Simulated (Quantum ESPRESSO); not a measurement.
Set up this calculation in Quantum ESPRESSO 7.5, as the native input.

| Property | Result |
| --- | --- |
| Task | real-space fields |
| Functional | optB86b-vdW |
| Potentials or basis | GBRV 1.5 LDA |
| Cutoff | 612 eV |
| Density cutoff | 4898 eV |
| k mesh | 6 × 6 × 6 |
| Occupations | gaussian, width 0.1 eV |
| Spin | no spin polarisation |
| Mixing beta | 0.5 |
| Most SCF iterations | 120 |
| SCF threshold | 1.2e-09 Ry |

Crystal: SrBe.

```
Sr Be
1.0
     4.51874    0.00000    0.00000
     0.00000    4.51874    0.00000
     0.00000    0.00000    4.51874
Sr Be
3 3
Direct
  0.00000 0.00000 0.50000
  0.00000 0.50000 0.00000
  0.50000 0.00000 0.00000
  0.50000 0.50000 0.00000
  0.50000 0.00000 0.50000
  0.00000 0.50000 0.50000
```

The cell was built by a generator and needn't be a form met in nature.

These files were run (other wordings do the same):

pw.in

```
&CONTROL
  calculation = 'scf'
  prefix = 'pwscf'
  outdir = './tmp'
  pseudo_dir = './pseudo'
  tprnfor = .true.
  tstress = .true.
  disk_io = 'low'
/
&SYSTEM
  ibrav = 0
  nat = 6
  ntyp = 2
  ecutwfc = 45
  ecutrho = 360
  nbnd = 30
  input_dft = 'vdw-df-ob86'
  occupations = 'smearing'
  smearing = 'gaussian'
  degauss = 0.00734986
/
&ELECTRONS
  conv_thr = 1.2d-09
  electron_maxstep = 120
  mixing_beta = 0.5
/
ATOMIC_SPECIES
Sr    87.6200 sr_lda_v1.uspp.F.UPF
Be     9.0122 be_lda_v1.4.uspp.F.UPF
CELL_PARAMETERS angstrom
   4.5187437000    0.0000000000    0.0000000000
   0.0000000000    4.5187437000    0.0000000000
   0.0000000000    0.0000000000    4.5187437000
ATOMIC_POSITIONS crystal
Sr     0.0000000000    0.0000000000    0.5000000000
Sr     0.0000000000    0.5000000000    0.0000000000
Sr     0.5000000000    0.0000000000    0.0000000000
Be     0.5000000000    0.5000000000    0.0000000000
Be     0.5000000000    0.0000000000    0.5000000000
Be     0.0000000000    0.5000000000    0.5000000000
K_POINTS automatic
6 6 6 0 0 0
```

pp_density.in

```
&INPUTPP
  prefix = 'pwscf'
  outdir = './tmp'
  filplot = 'density.dat'
  plot_num = 0
/
&PLOT
  nfile = 1
  filepp(1) = 'density.dat'
  iflag = 3
  output_format = 6
  fileout = 'density.cube'
/
```

pp_potential.in

```
&INPUTPP
  prefix = 'pwscf'
  outdir = './tmp'
  filplot = 'potential.dat'
  plot_num = 11
/
&PLOT
  nfile = 1
  filepp(1) = 'potential.dat'
  iflag = 3
  output_format = 6
  fileout = 'potential.cube'
/
```

pp_potential_ks.in

```
&INPUTPP
  prefix = 'pwscf'
  outdir = './tmp'
  filplot = 'potential_ks.dat'
  plot_num = 1
/
&PLOT
  nfile = 1
  filepp(1) = 'potential_ks.dat'
  iflag = 3
  output_format = 6
  fileout = 'potential_ks.cube'
/
```

Potentials or basis: GBRV 1.5 LDA.

Launch:

```bash
$ OMP_NUM_THREADS=1 pw.x -in pw.in > pw.out
$ OMP_NUM_THREADS=1 pp.x -in pp_density.in > pp_density.out
$ OMP_NUM_THREADS=1 pp.x -in pp_potential.in > pp_potential.out
$ OMP_NUM_THREADS=1 pp.x -in pp_potential_ks.in > pp_potential_ks.out
```

Results of the run:

| Item | Value |
| --- | --- |
| Pressure | 49.1 GPa |
| Band gap on the k mesh | none (metal or under the smearing width) |

Caveat: the potentials were made for another functional, which shifts forces and pressure; the pressure on the cell as given is tens of GPa.

Run time: 4.7 min on 1 thread of Intel(R) Xeon(R) 6975P-C (Granite Rapids), on a shared host, peak memory 0.32 GiB.
